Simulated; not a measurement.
**Pressure against volume in SnGe2N2**

It was reached by relaxing an invented guess, and it needn't be the stable form of this composition.

Computed with an electronic-structure code, DFT PBE, scalar-relativistic, plane waves, PAW. Settings of the last relaxation (5-atom cell): 420 eV, 12×12×4 k points, Gaussian smearing of 0.10 eV, no spin polarisation.

```
CELL_PARAMETERS angstrom
3.09542 0.00000 0.00000
-1.54771 2.68071 0.00000
0.00000 0.00000 13.03658
ATOMIC_POSITIONS crystal
Sn 0.00000 0.00000 0.00000
Ge 0.33333 0.66667 0.59825
Ge 0.33333 0.66667 0.40175
N 0.66667 0.33333 0.64793
N 0.66667 0.33333 0.35207
```

The cell was set to several volumes, with shape and atoms relaxed at each where symmetry leaves them free. Pressure is positive in compression, and energies count from the lowest row. No row has a gap on its mesh.

| row | V (Å³/atom) | P (GPa) | ΔE (meV/atom) |
| --- | --- | --- | --- |
| 1 | 19.039 | 1.01 | 6.0 |
| 2 | 19.688 | 0.60 | 2.9 |
| 3 | 20.337 | ? | ? |
| 4 | 20.986 | 0.18 | 0.4 |
| 5 | 21.635 | 0.00 | 0.0 |
| 6 | 22.284 | -0.04 | 0.0 |
| 7 | 22.933 | -0.06 | 0.1 |
| 8 | 23.799 | -0.13 | 0.3 |

Question: Find B = −V·ΔP/ΔV from rows 4 and 6 and from rows 1 and 2, and from the two its slope B′ and its value B0 at zero pressure.

Answer: Rows 4 and 6 give −(20.986 + 22.284)/2 × (-0.04 − (0.18))/(22.284 − 20.986) = 3.7 GPa at a mean pressure of 0.07 GPa. Rows 1 and 2 give −(19.039 + 19.688)/2 × (0.60 − (1.01))/(19.688 − 19.039) = 12.2 GPa at a mean pressure of 0.80 GPa. So B′ = (12.2 − 3.7)/(0.80 − (0.07)) = 11.64 and B0 = 3.7 − 11.64 × (0.07) = 2.9 GPa. A third-order Birch–Murnaghan fit to all the energies gives B0 = 1.8 GPa and B′ = 26.1.

Question: Estimate the pressure and energy of row 3.

Answer: From row 5, V0 = 21.635 × (1 + (0.00)/2.9) = 21.635 Å³/atom. Murnaghan's form P = (B0/B′)·[(V0/V)^B′ − 1] gives (2.9/11.64) × [(21.635/20.337)^11.64 − 1] = 0.26 GPa; the computed pressure is 0.33 GPa, so the estimate is off by -0.07 GPa. The work of compression from row 4, with the mean of the two pressures, gives ΔE = 0.4 + (0.26 + 0.18)/2 × (20.986 − 20.337)/160.2 × 1000 = 1.3 meV/atom (1 eV/Å³ = 160.2 GPa); the computed value is 1.2 meV/atom.

No dispersion correction is applied, so the spacing and binding between layers, chains or molecules are poorly described. All volumes keep the k mesh of the relaxed cell. A later test with randomly moved atoms came back to the same energy, though modes that don't fit the test's cell weren't probed.

Wall-clock times with 5 atoms in the input, where recorded: PBE cell relaxation (2 runs), 25 to 54 s each; PBE fixed-volume relaxation (7 runs), 96 s to 2.3 min each. They ran on one thread of Arm Neoverse V1. Launch command: `dft run input.yaml --threads 1 --pin off --max-ram 2560MiB --backend cpu --events-out ev --progress --plain --runs-dir out`. Each time covers all that its run computed. The hosts were shared, and the program was a development build.
